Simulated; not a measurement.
**BaVO₃, a known structure type with other elements, at an estimated volume**

```
CELL_PARAMETERS angstrom
3.90096 0.00000 0.00000
0.00000 3.90096 0.00000
0.00000 0.00000 3.90096
ATOMIC_POSITIONS crystal
V 0.00000 0.00000 0.00000
O 0.50000 0.00000 0.00000
O 0.00000 0.50000 0.00000
O 0.00000 0.00000 0.50000
Ba 0.50000 0.50000 0.50000
```

Level: PBE, collinear spin; 420 eV; 6×6×6 Γ-centred mesh; fermi-dirac occupations (width 0.1 eV); the program, fixed geometry.

The state carries no moments; the state need not be the lowest.

(1) Is the cell too large or too small?

(2) How is the charge shared?

(3) What happens at the Fermi level?

(4) Is it stable against the elements?

(5) What do density and ELF say about some of the short contacts?

(6) Are the atoms at rest?

Origin: a known structure type with other elements, at an estimated volume, so it need not be a known compound. Caveats: correlation that this level lacks may open a gap in such a compound; an odd electron count with no moments left, so an order that this cell can't hold may lie lower.

Answers

(1) The pressure is 6.8 GPa (compression positive), so with the atoms held at these fractions the cell would first expand.

(2) Bader charges in e: Ba +1.53, V +2.04, O -1.19. In the mean V gives up most and O takes most.

(3) It is a metal, with about 1.8 states/eV a cell as the mean within 0.25 eV of the Fermi level, mostly V d (82 %) and O p (16 %).

(4) -2.65 eV an atom against the elements' usual phases (free molecules for gases, crystals otherwise, with no correction for O₂ or N₂), so it is bound against them; other compounds may still compete. Relaxing would lower it.

(5) V–O at 1.95 Å: least valence density 0.68 e/Å³ and ELF 0.17 there. Ba–O at 2.76 Å: least valence density 0.20 e/Å³ and ELF 0.10 there. Both are smooth PAW fields, read partly inside the augmentation spheres.

(6) The forces vanish by the symmetry of the sites.

Run time: the run behind this (5 atoms in its input) took 39 s of wall time on one thread (processor not recorded). The program was a development build.
